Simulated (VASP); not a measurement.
SnF3:

```
Sn F
1.0
     4.20204    0.00000    0.00000
     0.00000    4.20204    0.00000
     0.00000    0.00000    4.20204
Sn F
1 3
Cartesian
  0.0000 0.0000 0.0000
  2.1010 0.0000 0.0000
  0.0000 2.1010 0.0000
  0.0000 0.0000 2.1010
```

The cell was built by a generator and needn't be a form met in nature.

- Program: VASP 6.6.1
- Task: relaxation of cell and atoms
- Functional: PBE
- Potentials or basis: VASP PAW PBE potentials, release 64 (Sn_d, F)
- Cutoff: 520 eV
- k mesh: 5 × 5 × 5
- Occupations: gaussian, width 0.15 eV
- Spin: no spin polarisation

At the start: pressure 7.2 GPa; volume 18.55 Å³/atom.

Question: How do energy, volume and symmetry change on relaxing?

Answer: Over 3 steps the energy falls by 35.4 meV/atom and the volume is 20.18 Å³/atom (+8.8 %); space group Pm-3m (No. 221, to 0.05 Å).

The path:
```tsv
step	energy change (eV)	largest force (eV/Å)	pressure (GPa)	volume (Å³)
1	0.0000	0.0000	7.25	74.20
2	-0.1180	0.0000	-2.58	83.57
3	-0.1418	0.0000	0.09	80.73
```

Final structure:
```cif
data_structure
_symmetry_space_group_name_H-M 'P 1'
_symmetry_Int_Tables_number 1
_cell_length_a 4.3219
_cell_length_b 4.3219
_cell_length_c 4.3219
_cell_angle_alpha 90.000
_cell_angle_beta 90.000
_cell_angle_gamma 90.000
_cell_volume 80.73
loop_
_atom_site_label
_atom_site_type_symbol
_atom_site_fract_x
_atom_site_fract_y
_atom_site_fract_z
_atom_site_occupancy
Sn1 Sn 0.00000 0.00000 0.00000 1
F1 F 0.50000 0.00000 0.00000 1
F2 F 0.00000 0.50000 0.00000 1
F3 F 0.00000 0.00000 0.50000 1
```

Caveat: an odd number of electrons without spin polarisation forces a metal; a magnetic or distorted state may lie lower.

The PBE cell relaxation behind this (4 atoms in its input) needed 8.2 s (wall time) on one MPI rank of Intel Xeon 6975P-C (Granite Rapids). Command: `mpirun -np 1 vasp_std > vasp.out`. The host was shared with other jobs.
